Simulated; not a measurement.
**KLuS2 (NaFeO2 type): zero-pressure volume and bulk modulus with PBE + D4**

An exercise on one series of results from a longer session: the logs are not shown, and one member is left open.

Program: an electronic-structure code. Level of theory: DFT PBE + D4, scalar-relativistic, plane waves, PAW. These are calculated values, not measurements.

2 further runs of the same task are left out: 1 that didn't finish, 1 set aside as unsound or not needed.

## The system as given

The structure is trigonal, space group R-3m (No. 166). The conventional cell has a = 3.950 Å, b = 3.950 Å, c = 21.856 Å, α = 90.00°, β = 90.00°, γ = 120.00°. Around K (site symmetry -3m) lie 6 S at 3.16 Å. Lu (site symmetry -3m) is surrounded by 6 S at 2.71 Å. Around S (site symmetry 3m) lie 3 Lu at 2.71 Å and 3 K at 3.16 Å.

Coordinates:

```cif
data_structure
_symmetry_space_group_name_H-M 'R-3m:H'
_symmetry_Int_Tables_number 166
_cell_length_a 3.9504
_cell_length_b 3.9504
_cell_length_c 21.8555
_cell_angle_alpha 90.000
_cell_angle_beta 90.000
_cell_angle_gamma 120.000
_cell_volume 295.38
loop_
_atom_site_label
_atom_site_type_symbol
_atom_site_symmetry_multiplicity
_atom_site_Wyckoff_symbol
_atom_site_fract_x
_atom_site_fract_y
_atom_site_fract_z
_atom_site_occupancy
K1 K 3 b 0.66667 0.33333 0.83333 1
Lu1 Lu 3 a 0.00000 0.00000 0.00000 1
S1 S 6 c 0.33333 0.66667 0.93315 1
```

An earlier run on this cell at PBE gave 0.93 GPa at 24.615 Å³/atom (8×8×8 mesh), gap on the mesh 2.30 eV.

Set-up of the first run:

File input.yaml:

```yaml
crystal:
  lattice:
    - [1.9752001176, 1.1403823196, 7.285174276]
    - [-1.9752001176, 1.1403823196, 7.285174276]
    - [0.0, -2.2807646392, 7.285174276]
  atoms:
    - { symbol: K, position: [0.5, 0.5, 0.5] }
    - { symbol: Lu, position: [0.0, 0.0, 0.0] }
    - { symbol: S, position: [0.2664824156, 0.2664824156, 0.2664824156] }
    - { symbol: S, position: [0.7335175844, 0.7335175844, 0.7335175844] }
basis:
  ecutwfc: 420
  ecutrho_ratio: 4
kpoints:
  mp_grid: { grid: [8, 8, 8] }
hamiltonian:
  xc: pbe
  dispersion: d4
scf:
  occupations: { method: gaussian, width: 0.05 }
output:
  forces: true
  stress: true
  eigenvalues: true
relax:
  f_tol: 0.02
  max_steps: 40
  cell: { stress_tol: 0.2, fix: [volume] }
```

Command:

```
> dft run input.yaml --threads 4 --pin off --max-ram 6144MiB --backend cpu --events-out ev --progress --plain --runs-dir out
```

Among the steps run: At the given cell; Stepping to 24.516 Å³/atom; Stepping to 24.388 Å³/atom; Volume × 0.98 of the new zero; Volume × 1.02 of the new zero; Volume × 0.96 of the new zero; Volume × 1.04 of the new zero.

One of the session's tables, all rows but one given; the rest of the session is left out.

It belongs to the step «Energy and pressure against volume». 

```
volume (Å³/atom)  energy (meV/atom)  pressure (GPa)
          23.413               6.15            2.12
          23.900               1.45            0.99
          24.388               0.00           -0.02
          24.876                  ?               ?
          25.364               5.52           -1.73
```

Q: Estimate the row for volume (Å³/atom) = 24.876 from the others.

Worked estimate for «energy (meV/atom)». A straight line through the neighbours (24.388, 0.00) and (25.364, 5.52) gives 0.00 + (5.52 − 0.00) × (24.876 − 24.388) / (25.364 − 24.388) = 2.76; a parabola fitted to 3 rows on both sides gives 1.36.

As computed: energy (meV/atom): 1.46; pressure (GPa): -0.92. In «energy (meV/atom)» the line misses by +1.30 and the parabola by -0.10.

Run times: 8 of the runs behind this (inputs of 4 atoms) took 13 to 15 s of wall time each (median 14 s), on 4 threads of Arm Neoverse V1. For example: PBE fixed-volume relaxation, 13 s. The hosts were shared, so the times are rough. The program was a development build.
